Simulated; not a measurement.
AcClO in the PbFCl-type structure

Level of theory: DFT, PBE, scalar-relativistic, no spin polarisation; plane waves to 600 eV with PAW datasets, 6×6×4 k-mesh, Gaussian smearing of 0.05 eV. The datasets are the program's generated set soft_2.

```yaml
crystal:
  lattice:
    - [4.27322, 0.00000, 0.00000]
    - [0.00000, 4.27322, 0.00000]
    - [0.00000, 0.00000, 7.17650]
  atoms:
    - { symbol: Ac, position: [0.50000, 0.00000, 0.17670] }
    - { symbol: Ac, position: [0.00000, 0.50000, 0.82330] }
    - { symbol: O, position: [0.00000, 0.00000, 0.00000] }
    - { symbol: O, position: [0.50000, 0.50000, 0.00000] }
    - { symbol: Cl, position: [0.50000, 0.00000, 0.63111] }
    - { symbol: Cl, position: [0.00000, 0.50000, 0.36889] }
```

The compound is reported in the structure type of the start.

The cell is relaxed to zero pressure at this level.

Elastic constants come from the stress of slightly strained cells with relaxed atoms, in GPa, Voigt order xx, yy, zz, yz, xz, xy in the Cartesian frame of the vectors above.

Q: Give the elastic tensor.

A: 
```
120  39  47   0   0   0
 39 120  47   0   0   0
 47  47  80   0   0   0
  0   0   0  25   0   0
  0   0   0   0  25   0
  0   0   0   0   0  47
```

Q: Is the crystal mechanically stable, and what are its polycrystalline moduli?

A: Stable against homogeneous strain: the smallest eigenvalue of the tensor is 25 GPa. Hill averages: K = 64 GPa, G = 30 GPa, E = 79 GPa, ν = 0.30.

It ran for 4.4 min on 4 threads of Intel(R) Xeon(R) Platinum 8375C CPU @ 2.90GHz (Ice Lake), with other jobs on the host, peak memory 1.1 GiB.

 Scalar-relativistic only: spin–orbit splittings of the heavy atoms' levels are missing.
